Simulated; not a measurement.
The system is NbW.

```
Nb W
1.0
     0.00000    2.67934    2.67934
     2.67934    0.00000    2.67934
     2.67934    2.67934    0.00000
Nb W
1 1
Direct
  0.00000 0.00000 0.00000
  0.50000 0.50000 0.50000
```

The cell was built by a generator and needn't be a form met in nature.

```yaml
Program: an electronic-structure code
Task: relaxation of cell and atoms
Functional: PBEsol
Potentials_or_basis: built-in PAW
Cutoff: "420 eV (not typed: the program's choice for these potentials)"
k_mesh: 9 × 9 × 9
Occupations: fermi-dirac, width 0.05 eV
Spin: no spin polarisation
```

At the start: volume 19.23 Å³/atom.

Task: How do energy, volume and symmetry change on relaxing?

Result: It ends after 4 steps and the volume is 18.57 Å³/atom (-3.5 %); space group Fm-3m (No. 225, to 0.05 Å).

Step by step:
```tsv
step	energy change (eV)	largest force (eV/Å)	volume (Å³)
1	0.0000	0.0000	38.47
2	-0.0259	0.0000	37.26
3	-0.0261	0.0000	37.13
4	-0.0259	0.0000	37.13
```

Final structure:
```xyz
2
Lattice="0.0000 2.6479 2.6479 2.6479 0.0000 2.6479 2.6479 2.6479 0.0000" Properties=species:S:1:pos:R:3 pbc="T T T"
Nb    0.0000    0.0000    0.0000
W     2.6479    2.6479    2.6479
```

Caveat: the plane-wave basis is chosen anew once the cell has moved, so the energies of steps on either side of that aren't comparable; the PAW data sets come from PBE, with cores solved anew for the run's functional, which leaves a small shift of forces and pressure.

Cost: the PBEsol cell relaxation behind this (2 atoms in its input) needed 4.2 s (wall time) on 2 threads of Arm Neoverse V2, with a peak memory of 0.33 GiB. Command: `dft run input.yaml --threads 2 --pin off --max-ram 5632MiB --backend cpu --events-out ev --progress --plain --runs-dir out`. The host was shared, and the program was a development build.
